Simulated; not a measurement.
Calculation for Sn (diamond type): DFT, LDA, PAW with the program's default frozen-core files, scalar-relativistic. This run: holes in Sn by PAW files.

The cell is a prototype at a set volume, not relaxed; it needn't be the stable phase.

Command: `dft run input.yaml --threads 1 --pin off --max-ram 2560MiB --backend cpu --events-out ev --progress --plain --runs-dir out` It took 7.1 s on 1 thread of Arm Neoverse V1 (shared host), peak memory 0.35 GiB.

```yaml
crystal:
  lattice:
    - [0.0, 3.328886292, 3.328886292]
    - [3.328886292, 0.0, 3.328886292]
    - [3.328886292, 3.328886292, 0.0]
  atoms:
    - { symbol: Sn, position: [0.875, 0.875, 0.875] }
    - { symbol: Sn, position: [0.125, 0.125, 0.125] }
kpoints:
  mp_grid: { grid: [7, 7, 7] }
scf:
  occupations: { method: fermi_dirac, width: 0.0816 }
hamiltonian:
  xc: lda
  pseudopotentials: { kind: paw }
output:
  forces: true
  stress: true
  eigenvalues: true
  core_levels:
    shells: { Sn: ["3d"] }
    counted_from: fermi_level
    add_spin: false
```

Output:

```
Engine: dft
Pseudopotentials: kind: paw
Pseudopotential: Sn, paw, valence charge 14, recommended cutoff 420 eV (normal), Sn.paw
Functional definition: SPW92
  exchange = slater_x
  correlation = pw_c
Crystal: 2 atoms, lattice volume = 73.778 Å³
Basis set: ecut = 420 eV, 1459 PW (Γ)
Bands: 18, of which v1, the nominal top of the filled ones, is band 14 counted from 1 (13 counted from 0)
Symmetry: 48 space group operations
Space group: Fd-3m (ITA 227), of the structure as read, at distance tolerance 4.2e-5 Å
k-points: 20 of 343
Non-local potential: Sn, projectors of the file, l = 0: 2, l = 1: 2, l = 2: 2, l = 3: 2
PAW form: soft (Blöchl's): semilocal exchange-correlation on the pseudo side does not see the compensation charge
PAW frozen core: Sn, regenerated for the run's functional, and the local potential with it (the file was generated under x = pbe(κ = 0.804, μ = 0.2195149727645171), c = pbe(β = 0.06672455060314922))
PAW one-centre angular grid: Sn, 590 points (default); XC on 64 Gauss nodes
Initial density: superposition of atomic densities (neutral atoms: chi_scale 0, normalization atom), corrected by the library's trained network
Initial wavefunctions: pseudopotential atomic-orbital guess
Functional: x = slater, c = lda
SCF iter   1: F=—  HF=-11758.960973 eV  |F-HF|=—  |Δ(HF+E_count)|=         —  Δρ=5.84e-3  dr2=1.20e-2  ethr=1.77e-3  ⟨swp⟩=6.0  Hψ=1966  notcnv=0
preconditioner: auto → none  [insulator: Δε(μ)=0.240 eV  Ē_g=19.687 eV  σ=0.082 eV  W_gap=0.61  n_scr=14 (ndim 8)  ℏωp=22.9 eV  f_vac=0.121  D(μ)=0.48/eV (n_scr^D=0)  ε∞_Penn≈2.4]
SCF iter   2: F=—  HF=-11758.955690 eV  |F-HF|=—  |Δ(HF+E_count)|=   5.28e-3  Δρ=1.84e-3  dr2=1.05e-3  ethr=4.29e-5  ⟨swp⟩=2.3  Hψ=843  notcnv=0
SCF iter   3: F=—  HF=-11758.955751 eV  |F-HF|=—  |Δ(HF+E_count)|=   6.01e-5  Δρ=5.15e-4  dr2=9.35e-5  ethr=3.75e-6  ⟨swp⟩=1.0  Hψ=360  notcnv=0
SCF iter   4: F=—  HF=-11758.955771 eV  |F-HF|=—  |Δ(HF+E_count)|=   2.00e-5  Δρ=1.20e-5  dr2=1.26e-7  ethr=3.34e-7  ⟨swp⟩=1.1  Hψ=361  notcnv=0
iter 5 did not close the SCF: its close was put off for the readings that it lacked (scf_convergence_deferred on its scf_iter line)
SCF iter   5: F=-11758.955771 eV  HF=-11758.955771 eV  |F-HF|=2.00e-11  |Δ(HF+E_count)|=   5.00e-8  Δρ=3.00e-6  dr2=4.57e-9  ethr=4.51e-10  ⟨swp⟩=2.9  Hψ=495  notcnv=0
SCF iter   6: F=-11758.955771 eV  HF=-11758.955771 eV  |F-HF|=5.64e-11  |Δ(HF+E_count)|=  5.17e-10  Δρ=5.57e-7  dr2=1.62e-10  ethr=1.63e-11  ⟨swp⟩=2.6  Hψ=1280  notcnv=0
SCF 1 converged in 6 iterations: F = -11758.955771 eV  dr2 = 1.62e-10
  greatest PAW one-centre occupation: 0.992 electrons in one spin orbital (limit 2), on the Sn atom at site 1 (counted from 0), in its partial waves of l = 2
── core hole 1/1: 3d of Sn 0 ──
── 3d of Sn 0: 484.829 eV over the cell without the hole, in 7 iterations ──
SCF converged after 6 iterations
Free energy (F): -11758.955771 eV
Harris-Foulkes:  -11758.955771 eV  (|F-HF|=5.64e-11)
Internal energy: -11758.945362 eV  (E = F + TS)
E sigma→0 (E₀):  -11758.950566 eV
Entropy (-TS):   -0.010409 eV (-5.204 meV/atom)
Fermi energy:    6.427270 eV
--- Per-component energies (eV) ---
  E_band       = -278.274980
  E_kinetic    = 375.153260
  E_local      = -2406.440005  (includes V_loc(G=0)·N_el)
  E_nonlocal   = -55.643874
  E_hartree    = 1358.735965
  E_xc         = -756.388017
  E_vxc        = -195.267095  (∫ρ·V_xc dr)
  E_paw        = -7991.667308  (= ΣΔE_a)
  E_vpaw       = -713.549118  (= ΣTr[D̂ρ^β])
  E_aug_tail   = -0.000001  (compensation charges beyond the density's cutoff)
  E_ewald      = -2283.545180
  E_core_change = 0.849796  (= ΣΔE_core)
  E_smearing   = -0.010409  (= −TS)
  E_closure    = 0.000000  (closes the sum)
  Σ components = -11758.955771   (vs F -11758.955771, Δ=0.00e0)
--- Forces (eV/Å), atoms counted from 1 ---
  atom   1  Sn    -0.00000000    -0.00000000    -0.00000000
  atom   2  Sn    -0.00000000    -0.00000000     0.00000000
  max |Σ_I F_I| component: 5.55e-17 eV/Å
--- Stress (GPa, compression-positive) ---
       -2.978580      -0.000000       0.000000
       -0.000000      -2.978580      -0.000000
        0.000000       0.000000      -2.978580
  P = ⅓ Tr σ = -2.9786 GPa (-29.786 kbar)
--- Band table (eV; the first three rows and the last of 20) ---
  k-point 0: bands = ["-14.9026", "-14.9026", "-14.9026", "-14.8511", "-14.8511", "-14.5974", "-14.5974", "-14.5974", "-14.5951", "-14.5951", "-3.6133", "5.1957", "6.6524", "6.6524", "6.6524", "8.6978", "8.6978", "8.6978"]
  k-point 1: bands = ["-14.9130", "-14.9130", "-14.8984", "-14.8362", "-14.8362", "-14.6209", "-14.6209", "-14.6025", "-14.5744", "-14.5744", "-3.4325", "3.8772", "6.3400", "6.3400", "6.8841", "9.1061", "9.1061", "9.3969"]
  k-point 2: bands = ["-14.9259", "-14.9259", "-14.8887", "-14.8144", "-14.8144", "-14.6404", "-14.6404", "-14.6143", "-14.5602", "-14.5602", "-2.9217", "2.0533", "5.8713", "5.8713", "6.5773", "9.6254", "9.6254", "11.1648"]
  k-point 19: bands = ["-14.9623", "-14.9521", "-14.8124", "-14.7571", "-14.7431", "-14.7173", "-14.7124", "-14.6697", "-14.5299", "-14.5199", "-1.1490", "-0.3146", "3.5607", "4.2979", "8.6340", "10.1868", "10.8921", "10.9851"]
--- Core levels from the Fermi level (as output.core_levels.counted_from types it; a hole's nearest image at 4.7 Å) ---
  the holes have no spin, as output.core_levels.add_spin types it
  atom         alike  shell      binding/eV   shift/eV difference/eV images/eV   SCF
  Sn 0             2     3d         484.829     +0.000       484.829         –     7
  the dataset of Sn with a 3d hole: scattering error 0.004 eV; free atom: scalar-relativistic, large and small components
  the two lines of Sn's 3d: 3d3/2 +5.041 eV and 3d5/2 -3.361 eV off its levels, 2 : 3 in strength
```

Next run (atom 1 (Sn) replaced by Sb), as changes to the input before:

```diff
   atoms:
-    - { symbol: Sn, position: [0.875, 0.875, 0.875] }
+    - { symbol: Sb, position: [0.875, 0.875, 0.875] }
   eigenvalues: true
-  core_levels:
-    shells: { Sn: ["3d"] }
-    counted_from: fermi_level
-    add_spin: false
```

Command: `dft run input.yaml --threads 1 --pin off --max-ram 2560MiB --backend cpu --events-out ev --progress --plain --runs-dir out` It took 3.8 s on 1 thread of Arm Neoverse V1, with other jobs on the host, peak memory 0.32 GiB.

Results part of the output:

```
SCF 1 converged in 6 iterations: F = -12214.861841 eV  dr2 = 2.70e-8
  greatest PAW one-centre occupation: 0.998 electrons in one spin orbital (limit 2), on the Sb atom at site 0 (counted from 0), in its partial waves of l = 2
SCF converged after 6 iterations
Free energy (F): -12214.861841 eV
Harris-Foulkes:  -12214.861841 eV  (|F-HF|=3.91e-9)
Internal energy: -12214.827065 eV  (E = F + TS)
E sigma→0 (E₀):  -12214.844453 eV
Entropy (-TS):   -0.034776 eV (-17.388 meV/atom)
Fermi energy:    7.176395 eV
--- Per-component energies (eV) ---
  E_band       = -348.513422
  E_kinetic    = 396.603949
  E_local      = -3084.899912  (includes V_loc(G=0)·N_el)
  E_nonlocal   = 338.508727
  E_hartree    = 1523.303231
  E_xc         = -516.726447
  E_vxc        = -195.631878  (∫ρ·V_xc dr)
  E_paw        = -8420.986640  (= ΣΔE_a)
  E_vpaw       = -849.706903  (= ΣTr[D̂ρ^β])
  E_aug_tail   = -0.000003  (compensation charges beyond the density's cutoff)
  E_ewald      = -2451.613694
  E_core_change = 0.983722  (= ΣΔE_core)
  E_smearing   = -0.034776  (= −TS)
  E_closure    = -0.000000  (closes the sum)
  Σ components = -12214.861841   (vs F -12214.861841, Δ=0.00e0)
--- Forces (eV/Å), atoms counted from 1 ---
  atom   1  Sb    -0.00000000     0.00000000     0.00000000
  atom   2  Sn     0.00000000    -0.00000000    -0.00000000
  max |Σ_I F_I| component: 1.85e-17 eV/Å
--- Stress (GPa, compression-positive) ---
        0.703580       0.000000      -0.000000
        0.000000       0.703580       0.000000
       -0.000000       0.000000       0.703580
  P = ⅓ Tr σ = 0.7036 GPa (7.036 kbar)
--- Band table (eV; the first three rows and the last of 20) ---
  k-point 0: bands = ["-21.9979", "-21.9979", "-21.9979", "-21.9834", "-21.9834", "-14.6029", "-14.6029", "-14.6029", "-14.5739", "-14.5739", "-4.4978", "3.8831", "5.8228", "5.8228", "5.8228", "8.3159", "8.3159", "8.3159", "11.2374"]
  k-point 1: bands = ["-21.9978", "-21.9977", "-21.9977", "-21.9833", "-21.9833", "-14.6037", "-14.6018", "-14.6018", "-14.5740", "-14.5740", "-4.3335", "2.8201", "5.5735", "5.5735", "6.0734", "8.6654", "8.6654", "8.8167", "12.0647"]
  k-point 2: bands = ["-21.9978", "-21.9975", "-21.9975", "-21.9831", "-21.9831", "-14.6056", "-14.5996", "-14.5996", "-14.5742", "-14.5742", "-3.8811", "1.2102", "5.1665", "5.1665", "5.8676", "9.1717", "9.1717", "10.4062", "12.6001"]
  k-point 19: bands = ["-21.9979", "-21.9973", "-21.9966", "-21.9831", "-21.9823", "-14.6113", "-14.5951", "-14.5930", "-14.5759", "-14.5741", "-2.5918", "-0.7362", "3.1304", "3.7897", "8.0374", "9.4944", "10.2998", "10.7579", "13.2456"]
```

Spin–orbit coupling is left out, which matters for the heavy atoms. The PAW files were made under PBE.
